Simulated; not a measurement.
# Al6CoRu5 (P4/mmm)

The calculation used an electronic-structure code, DFT PBE, scalar-relativistic, plane waves, PAW.

Cutoff 420 eV; k points 10×10×4 on the computed 12-atom cell (Γ-centred); Gaussian smearing, width 0.10 eV; no spin polarisation.

The structure is relaxed at this level of theory with its symmetry kept, and needn't be the ground state of this composition.

Space group P4/mmm (No. 123), tetragonal, a = 4.214 Å, c = 8.968 Å. Al on a site of symmetry mmm is surrounded by 8 Ru at 2.59–2.60 Å and 6 Al at 2.98–3.02 Å; around Al on a site of symmetry 2mm lie 2 Co at 2.56 Å, 6 Ru at 2.56–2.59 Å and 6 Al at 2.92–3.02 Å; around Co lie 8 Al at 2.56 Å and 6 Ru at 2.96–2.98 Å; Ru on a site of symmetry 4mm is surrounded by 8 Al at 2.59 Å and 6 Ru at 2.97–3.03 Å; Ru on a second site of symmetry 4mm is surrounded by 8 Al at 2.59–2.60 Å, 1 Co at 2.96 Å and 5 Ru at 2.98–3.05 Å; Ru on a site of symmetry 4/mmm has 8 Al at 2.56 Å, 2 Ru at 2.97 Å and 4 Co at 2.98 Å.

```json
{
 "Volume per atom": "13.27 Å³",
 "Formation energy from the elements' standard states (uncorrected)": "-0.629 eV/atom",
 "Kohn–Sham band gap": "none (metal)",
 "Density of states at the Fermi level": "10.5 states/eV per cell",
 "Orbital (Löwdin) character within 0.5 eV of the Fermi level": "Ru 4d 68 %, Co 3d 16 %, Al 3p 11 %"
}
```

A magnetic start lost its moments in a first run, so spin was left out; other magnetic orders weren't tried.

The cell was found from a structure generator's guess, not taken from experiment. Löwdin shares on free-atom orbitals overweight diffuse shells.

Wall-clock times with 12 atoms in the input, where recorded: PBE single point (2 runs), 31 to 68 s each; PBE cell relaxation, 1.8 min. They ran on 4 threads of Intel Xeon at 2.5 GHz (Skylake/Cascade Lake). Launch command: `dft run input.yaml --threads 4 --pin off --max-ram 8192MiB --backend cpu --events-out ev --progress --plain --runs-dir out`. Each time covers all that its run computed. The hosts were shared, and the program was a development build.
